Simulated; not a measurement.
# CuO under changes of volume

One of the cells (9.643 Å³/atom); the others are scaled copies at fixed shape and fractional positions:

```xyz
2
Lattice="2.8363 0.0000 0.0000 -1.4182 2.4563 0.0000 0.0000 0.0000 2.7681" Properties=species:S:1:pos:R:3 pbc="T T T"
Cu    0.0000    0.0000    0.0000
O     1.4182    0.8188    1.3841
```

Measurements of this composition are mostly on another form, of space group No. 15.

| Quantity | Value |
| --- | --- |
| Program | unnamed code |
| Functional | PBE |
| Potentials or basis | NC |
| Cutoff | 1252 eV (not typed: the program's choice for these potentials) |
| k mesh | 11 × 11 × 10 |
| Occupations | fermi-dirac, width 0.05 eV |
| Spin | no spin polarisation |

```csv
volume (Å³/atom),energy over the lowest point (meV/atom),pressure (GPa)
9.064,?,?
9.257,7.05,6.9
9.450,1.26,2.9
9.643,0.00,-0.6
9.836,2.76,-3.8
10.028,9.11,-6.6
10.221,18.65,-9.1
```

What does the run at 9.064 Å³/atom give?

Energy over the lowest point 17.92 meV/atom; pressure 11.4 GPa.

Worked out: A Birch-Murnaghan fit of order 3 (a polynomial in V^(-2/3)) to the other rows has its minimum at 9.60 Å³/atom with B0 = V·E''(V) = 171 GPa and B' = 4.8 at fixed shape and positions, which overstates the stiffness. It gives 17.94 meV/atom at 9.064 Å³/atom, against the run's 17.92, and -dE/dV = 11.3 GPa, against 11.4.

Energies are extrapolated to zero smearing.

Caveats: an odd number of electrons without spin polarisation forces a metal; a magnetic or distorted state may lie lower; the run has no spin polarisation.

Cost: 7 timed runs behind this (PBE single point; inputs of 2 atoms) took 6.8 to 9.7 s of wall time each (median 8 s), on 2 threads of Arm Neoverse V1. Launch command: `dft run input.yaml --threads 2 --pin off --max-ram 5632MiB --backend cpu --events-out ev --progress --plain --runs-dir out`. The hosts were shared with other jobs. The program was a development build.
